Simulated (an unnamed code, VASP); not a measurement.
## InSe in VASP and in the unnamed code

Contents of INCAR:

```
PREC     = Accurate       # precision mode
ENCUT    = 520            # plane-wave cutoff, eV
EDIFF    = 1E-7           # SCF threshold, eV
ISMEAR   = 0              # smearing method
SIGMA    = 0.04           # smearing width, eV
LREAL    = F              # projectors in reciprocal space
LASPH    = T              # aspherical terms in the spheres
NELM     = 100            # most SCF steps
ALGO     = Fast           # electronic algorithm
ISIF     = 2              # what is computed and relaxed
LWAVE    = F              # write WAVECAR
LCHARG   = F              # write CHGCAR
LDIPOL   = T            
IDIPOL   = 3            
DIPOL    = 0.5 0.5 0.362
GGA      = PS             # functional
NBANDS   = 27             # bands
```

Contents of KPOINTS:

```
Automatic mesh
0
Gamma
  12 12 1
```

POSCAR

```
InSe
1.0
    3.8924619657      0.0000000000      0.0000000000
   -1.9462309829      3.3709709455      0.0000000000
    0.0000000000      0.0000000000     28.7600000000
Se In
2 2
Direct
    0.6666666667      0.3333333333      0.2678302487
    0.6666666667      0.3333333333      0.4563511750
    0.3333333333      0.6666666667      0.3142505151
    0.3333333333      0.6666666667      0.4100597258
```

Input for the unnamed code:

```yaml
crystal:
  lattice:
    - [3.8924619657, 0.0, 0.0]
    - [-1.9462309829, 3.3709709455, 0.0]
    - [0.0, 0.0, 28.76]
  atoms:
    - { symbol: Se, position: [0.6666666667, 0.3333333333, 0.2678302487] }
    - { symbol: In, position: [0.3333333333, 0.6666666667, 0.3142505151] }
    - { symbol: In, position: [0.3333333333, 0.6666666667, 0.4100597258] }
    - { symbol: Se, position: [0.6666666667, 0.3333333333, 0.456351175] }
basis:
  ecutwfc: 420
kpoints:
  mp_grid: { grid: [12, 12, 1] }
hamiltonian:
  xc: pbesol
scf:
  occupations: { method: gaussian, width: 0.04 }
  n_extra_bands: 7
  max_iter: 160
output:
  forces: true
  eigenvalues: true
  write_density: true
  write_potential: true
  elf: true
  volumetric_format: npy
efield:
  axis: 3
  dipole_correction: true
```

Alike in both runs: task single point; functional PBEsol; k mesh 12 × 12 × 1; occupations gaussian, width 0.04 eV; no spin polarisation.

|  | VASP | unnamed code |
| --- | --- | --- |
| version | VASP 6.6.1 | unnamed code |
| potentials or method | VASP PAW PBE potentials, release 64 (Se, In_d) | scalar-relativistic, plane waves, PAW |
| plane-wave cutoff (eV) | 520 | 420 |
| valence electrons in the cell | 38 | 58 |

|  | VASP | unnamed code | unnamed code less VASP |
| --- | --- | --- | --- |
| gap on the k mesh at the Fermi level (eV) | 2.08 | 2.09 | +0.009 |
| least direct gap on the mesh (eV) | 2.09 | 2.10 | +0.005 |
| rms of the force components (eV/Å) | 0.034 | 0.025 | -0.0088 |

The two sets of potentials don't hold the same shells in valence. The unnamed code warned: «xc_potential_rough_in_thin_density».

Caveats: the PAW data sets were made with another functional, which shifts forces and pressure a little (VASP); spin-orbit coupling is left out, which moves the levels of the heavy elements. Expect the measured gap to be larger: semilocal functionals such as PBEsol lack the derivative discontinuity.

Run times:

- unnamed code: 15 s of wall time on 2 threads of an Intel Xeon Platinum 8259CL (Skylake/Cascade Lake), started by `dft run input.yaml --threads 2 --pin off --max-ram 5120MiB --backend cpu --events-out ev --progress --plain --runs-dir out`.

Each time is that of a single run on a shared host, so it is rough. A time includes anything else that the run computed. The unnamed code was a development build.
